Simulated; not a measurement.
## Cost of a DFT run on TlPF6

```yaml
crystal:
  lattice:
    - [7.94, 0.0, 0.0]
    - [0.0, 7.94, 0.0]
    - [0.0, 0.0, 8.1782]
  atoms:
    - { symbol: Tl, position: [0.5, 0.5, 0.5] }
    - { symbol: Tl, position: [0.0, 0.5, 0.0] }
    - { symbol: Tl, position: [0.0, 0.0, 0.5] }
    - { symbol: Tl, position: [0.5, 0.0, 0.0] }
    - { symbol: P, position: [0.0, 0.0, 0.0] }
    - { symbol: P, position: [0.5, 0.0, 0.5] }
    - { symbol: P, position: [0.5, 0.5, 0.0] }
    - { symbol: P, position: [0.0, 0.5, 0.5] }
    - { symbol: F, position: [0.1313076258, 0.1433891794, 0.9313077443] }
    - { symbol: F, position: [0.3686923742, 0.8566108206, 0.4313077443] }
    - { symbol: F, position: [0.6313076258, 0.3566108206, 0.0686922557] }
    - { symbol: F, position: [0.8686923742, 0.6433891794, 0.5686922557] }
    - { symbol: F, position: [0.9313077443, 0.1313076258, 0.1433891794] }
    - { symbol: F, position: [0.4313077443, 0.3686923742, 0.8566108206] }
    - { symbol: F, position: [0.0686922557, 0.6313076258, 0.3566108206] }
    - { symbol: F, position: [0.5686922557, 0.8686923742, 0.6433891794] }
    - { symbol: F, position: [0.1433891794, 0.9313077443, 0.1313076258] }
    - { symbol: F, position: [0.8566108206, 0.4313077443, 0.3686923742] }
    - { symbol: F, position: [0.3566108206, 0.0686922557, 0.6313076258] }
    - { symbol: F, position: [0.6433891794, 0.5686922557, 0.8686923742] }
    - { symbol: F, position: [0.8686923742, 0.8566108206, 0.0686922557] }
    - { symbol: F, position: [0.6313076258, 0.1433891794, 0.5686922557] }
    - { symbol: F, position: [0.3686923742, 0.6433891794, 0.9313077443] }
    - { symbol: F, position: [0.1313076258, 0.3566108206, 0.4313077443] }
    - { symbol: F, position: [0.0686922557, 0.8686923742, 0.8566108206] }
    - { symbol: F, position: [0.5686922557, 0.6313076258, 0.1433891794] }
    - { symbol: F, position: [0.9313077443, 0.3686923742, 0.6433891794] }
    - { symbol: F, position: [0.4313077443, 0.1313076258, 0.3566108206] }
    - { symbol: F, position: [0.8566108206, 0.0686922557, 0.8686923742] }
    - { symbol: F, position: [0.1433891794, 0.5686922557, 0.6313076258] }
    - { symbol: F, position: [0.6433891794, 0.9313077443, 0.3686923742] }
    - { symbol: F, position: [0.3566108206, 0.4313077443, 0.1313076258] }
kpoints:
  mp_grid: { grid: [3, 3, 3] }
scf:
  occupations: { method: fermi_dirac, width: 0.02 }
hamiltonian:
  xc: pbe
  pseudopotentials: { kind: paw }
output:
  forces: true
  stress: true
  populations: true
  efg: { contact_densities: true }
```

```sh
dft run input.yaml --threads 1 --pin off --max-ram 3072MiB --backend cpu --events-out ev --progress --plain --runs-dir out
```

It runs on 1 thread of Arm Neoverse V2 (aarch64; 8 cores open to the job, memory cap 3.0 GiB, no GPU), a shared host with a load of 0.8 a core.

Q: Estimate the wall time and the peak memory.

A: About 86 s of wall time (86 s of CPU time) and 1 GiB. The run holds 240 valence electrons in 152 bands, about 10011 plane waves a k-point and 8 irreducible k-points, and took 8 SCF iterations. Times on a shared host vary by tens of per cent.
